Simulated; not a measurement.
Single point with r2SCAN, collinear spin. Cutoff 500 eV, PAW datasets, 5×5×5 (shifted by 0.5, 0.5, 0.5 steps) k mesh, fermi-dirac filling (width 0.0532 eV).

Computed maps in the lattice plane spanned by b (left to right, 4.08 Å, 12 points from zero) and c (bottom to top, 4.08 Å, 12 points from zero), 90° apart, at height 0.000 along a. The fields are smooth PAW ones with compensation charges, not the true ones near nuclei.

Valence density. Digits on a logarithmic scale: 0 up to 0.03 e/Å³, each further digit a factor of 1.6, 9 from 1.3 e/Å³ up:
```
998689998699
986468986469
664334543346
986311111368
998410001489
999510001599
998410001489
986311111368
664334543346
996468986468
999689998689
999699999699
```

Spin density. Ten even steps from '0' (0.00 e/Å³) to '9' (11.90 e/Å³):
```
310000000000
000000000000
000000000000
000000000000
000000000000
000000000000
000000000000
000000000000
000000000000
000000000000
300000000001
930000000003
```

Q: The cell is KCoF$_{3}$. Which atoms lie within 0.2 Å of this plane, and where (fractions of b and c)?

A: Co at (0.00, 0.00), F at (0.50, 0.00), F at (0.00, 0.50). The whole cell:
```xyz
5
Lattice="4.0838 0.0000 0.0000 0.0000 4.0838 0.0000 0.0000 0.0000 4.0838" Properties=species:S:1:pos:R:3 pbc="T T T"
Co    0.0000    0.0000    0.0000
F     2.0419    0.0000    0.0000
F     0.0000    2.0419    0.0000
F     0.0000    0.0000    2.0419
K     2.0419    2.0419    2.0419
```

Magnetic state (reached from a saved solution, and it need not be the lowest): Co1 up.

Origin: a known structure type with other elements, at an estimated volume, so it need not be a known compound.

Timing: the run behind this (5 atoms in its input) took 84 s (wall time) on one thread (processor not recorded). The program was a development build.
